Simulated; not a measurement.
## Nb started on a H site and a H vacancy, 6.89 Å apart on the ideal sites in rocksalt LiH, 63 atoms, charge +1

Computed with DFT, PBEsol, PAW, plane waves.

Command:

```sh
dft run in.yaml --threads 8 --pin off --max-ram 118750MiB --runs-dir r --events-out ev --progress --plain --backend cuda --devices 0, --max-vram 170GiB
```

The input less its lattice and atoms (starting moments on atoms near the defect: 2 μB in all):

```yaml
crystal:
  symmetry: { detect: false }
kpoints:
  mp_grid: { grid: [1, 1, 1], shift: [0.25, 0.25, 0.25] }
hamiltonian:
  xc: pbesol
total_charge: 1
magnetization:
  spin_polarized: true
  initial_magnetization: 2
  spin_locking: { lock_magnetization: hard }
scf:
  occupations: { method: fermi_dirac, width: 0.01 }
relax:
  f_tol: 0.03
  max_steps: 80
  escape_saddle: false
  adjacent_minimum: "off"
output:
  forces: true
  eigenvalues: true
  populations: true
  charged_corrections: { epsilon: 12.9 }
```

Start:

```
H Nb Li
1.0
     7.95994    0.00000    0.00000
     0.00000    7.95994    0.00000
     0.00000    0.00000    7.95994
H Nb Li
30 1 32
Cartesian
  2.0241 7.9457 7.9505
  1.9851 0.0258 3.9724
  2.0173 3.9997 0.0160
  5.9546 0.0218 3.9611
  5.9941 3.9712 7.9555
  5.9662 3.9836 3.9798
  7.9299 2.0014 7.9169
  7.9236 2.0038 3.9426
  0.0111 5.9904 7.9285
  0.0636 5.9989 3.9867
  3.9810 2.0017 0.0005
  3.9947 1.9956 3.9965
  3.9989 6.0038 7.9423
  4.0006 5.9760 3.9664
  7.9373 0.0241 1.9954
  7.9403 0.0433 5.9732
  7.9343 3.9977 1.9911
  0.0133 4.0103 5.9970
  4.0063 0.0073 2.0091
  3.9873 7.9283 5.9784
  4.0261 3.9848 1.9769
  3.9841 3.9591 5.9589
  1.9861 2.0152 1.9434
  1.9756 2.0050 5.9408
  1.9748 5.9898 2.0350
  1.9723 5.9480 5.9778
  5.9790 1.9749 2.0111
  5.9972 1.9800 5.9630
  5.9803 5.9666 2.0157
  5.9529 5.9666 5.9707
  1.9815 3.9551 3.9454
  7.9532 0.0062 0.0146
  0.0162 0.0080 3.9689
  7.9412 3.9601 7.9334
  7.9415 4.0000 4.0043
  3.9794 7.9380 7.9530
  3.9610 7.9538 3.9652
  3.9803 3.9556 7.9133
  3.9891 3.9971 4.0033
  2.0065 1.9951 7.9319
  1.9773 2.0031 3.9808
  1.9587 6.0202 0.0396
  1.9931 6.0067 3.9845
  5.9730 2.0240 7.9538
  5.9591 1.9854 3.9632
  5.9208 5.9747 7.9377
  5.9267 5.9720 3.9583
  2.0413 7.9004 2.0133
  2.0160 0.0210 5.9623
  1.9950 3.9868 1.9841
  1.9871 3.9466 5.9731
  5.9972 0.0218 2.0200
  5.9797 7.9517 5.9924
  5.9531 3.9699 1.9924
  5.9499 3.9619 5.9829
  0.0209 2.0352 2.0082
  7.9502 1.9774 5.9618
  7.9550 5.9850 2.0043
  7.9449 5.9791 5.9699
  3.9962 2.0057 1.9978
  3.9640 1.9921 5.9796
  3.9842 5.9416 1.9895
  4.0231 5.9826 5.9863
```

Steps:

```csv
step,energy less the first (eV),largest force component (eV/Å)
start,0.000,4.583
1,-3.433,2.598
2,-4.954,0.676
3,-5.336,0.317
4,-5.613,0.445
5,-5.894,0.555
6,-6.195,0.644
7,-6.758,0.596
8,-7.319,0.753
9,-7.979,1.054
10,-8.460,0.604
11,-8.763,0.219
12,-8.842,0.303
13,-8.918,0.203
14,-8.995,0.211
15,-9.061,0.161
16,-9.117,0.134
17,-9.150,0.082
18,-9.165,0.088
19,-9.172,0.190
20,-9.181,0.073
21,-9.188,0.056
22,-9.193,0.068
23,-9.196,0.053
24,-9.198,0.057
25,-9.200,0.021
```

A structure on the way, about -4.95 eV from the start:

```
H Nb Li
1.0
     7.95994    0.00000    0.00000
     0.00000    7.95994    0.00000
     0.00000    0.00000    7.95994
H Nb Li
30 1 32
Direct
  0.24883 0.99983 0.99981
  0.25077 0.00008 0.49902
  0.25044 0.49912 0.99761
  0.75065 0.00070 0.50100
  0.74988 0.50157 0.99957
  0.74871 0.50173 0.50029
  0.00314 0.25249 0.99988
  0.00276 0.25171 0.50265
  0.00273 0.75022 0.99908
  0.01985 0.72865 0.49920
  0.49874 0.25174 0.00068
  0.47791 0.27279 0.49911
  0.50134 0.74960 0.00258
  0.50067 0.75187 0.49895
  0.00208 0.99589 0.25216
  0.00182 0.99720 0.74869
  0.00900 0.50057 0.25799
  0.01264 0.49944 0.73693
  0.49671 0.00386 0.24973
  0.49742 0.00594 0.74690
  0.48669 0.50160 0.26478
  0.49655 0.50107 0.74743
  0.24980 0.26780 0.26870
  0.25052 0.25769 0.74308
  0.25104 0.74396 0.25495
  0.25199 0.73727 0.73355
  0.74419 0.25380 0.25251
  0.74803 0.25236 0.74959
  0.75140 0.75033 0.25076
  0.75482 0.74994 0.74793
  0.24740 0.49440 0.49322
  0.01300 0.99964 0.99969
  0.99783 0.99769 0.49940
  0.99748 0.50100 0.99768
  0.95443 0.49366 0.49910
  0.48904 0.00136 0.00023
  0.50308 0.00261 0.49959
  0.50201 0.50091 0.00100
  0.54181 0.50895 0.50449
  0.25020 0.24758 0.00197
  0.24218 0.20581 0.50330
  0.25104 0.75100 0.99687
  0.25841 0.79271 0.49720
  0.75001 0.26180 0.00012
  0.74899 0.24910 0.49980
  0.75232 0.73869 0.00046
  0.74928 0.75369 0.50046
  0.24893 0.99904 0.24620
  0.24983 0.00084 0.75262
  0.24803 0.50454 0.20425
  0.25287 0.49666 0.79004
  0.74939 0.00128 0.26066
  0.75075 0.00172 0.73524
  0.74833 0.50131 0.24724
  0.75017 0.50162 0.75267
  0.99791 0.25022 0.25195
  0.99933 0.24797 0.74987
  0.00080 0.74685 0.24833
  0.00353 0.74852 0.74958
  0.49797 0.25211 0.24919
  0.49965 0.25401 0.75060
  0.50091 0.75200 0.25215
  0.50211 0.75222 0.75021
```

End:

```
H Nb Li
1.0
     7.95994    0.00000    0.00000
     0.00000    7.95994    0.00000
     0.00000    0.00000    7.95994
H Nb Li
30 1 32
Cartesian
  1.9657 0.0580 7.9544
  1.9072 7.8174 4.0438
  2.0077 4.1077 7.6681
  5.9596 0.1012 3.9728
  5.9613 4.0103 0.0997
  5.9134 4.0210 4.0138
  7.8183 1.9616 7.9085
  0.2989 2.2197 4.0106
  0.0376 5.9609 0.0715
  2.2250 4.3119 4.3357
  4.0122 2.0207 0.0000
  3.3621 2.2196 3.8015
  3.9269 5.9765 0.0611
  4.0179 6.0801 4.0015
  7.8681 7.9136 2.0212
  7.9435 0.0656 5.9345
  0.3314 3.7740 1.8150
  7.8347 4.0487 6.1062
  4.0026 0.0542 2.0063
  3.9357 0.1133 5.9226
  3.3987 3.9518 2.1153
  4.0599 4.0315 6.0317
  1.8375 1.7709 1.7645
  1.9740 1.9028 6.2495
  2.0055 6.2598 1.8761
  1.9745 6.0648 5.9835
  5.8964 2.0488 2.0187
  5.9439 2.0449 5.9113
  5.9523 5.9657 2.0303
  6.0005 6.0340 5.9623
  1.7617 3.1799 2.9853
  0.0330 0.0363 7.9589
  7.9565 0.1060 3.9404
  0.0077 3.9555 7.9204
  7.7494 4.0693 4.3492
  3.9041 0.0615 0.0209
  3.9232 0.0087 3.9639
  3.9403 3.9995 7.9104
  4.0139 4.1412 4.1193
  1.9705 2.1250 0.0521
  1.9466 1.4944 4.6397
  2.0044 6.2184 7.7849
  2.0472 5.9975 3.9532
  5.9153 2.0804 7.9475
  6.0284 2.0788 3.9608
  5.9437 5.9284 0.0636
  5.8822 6.0312 3.9881
  1.9485 0.0714 2.0519
  1.9524 7.8731 6.1033
  1.9847 4.7012 1.2400
  1.9281 3.9794 5.9505
  5.9264 7.9503 2.0705
  5.9632 0.0631 5.8919
  6.1968 4.0122 2.0872
  5.9179 4.0382 6.0599
  7.8043 1.8340 1.7701
  7.9345 2.0413 6.0797
  0.0478 6.0554 1.9670
  7.9391 6.0227 6.1096
  3.9588 1.9750 1.8995
  3.9582 2.0576 6.0837
  3.9488 6.0838 2.0202
  3.9781 6.0329 6.0070
```

The run converged.

Time: 20 s of wall time on one NVIDIA GB200 with 8 processor threads, on a host shared with other runs; peak host memory 1.7 GiB.

Question: How much energy did the relaxation gain, and which atom moved most?

Answer: 9.20 eV in 25 steps, from a start with small random displacements; atom 10 (H) moved 2.76 Å, the median atom 0.12 Å (drift of the whole cell removed).

The moment started at 2 μB and ended at 2.0 μB; no other spin state is shown. The one k point has no symmetry partners, which can distort the end along one axis.
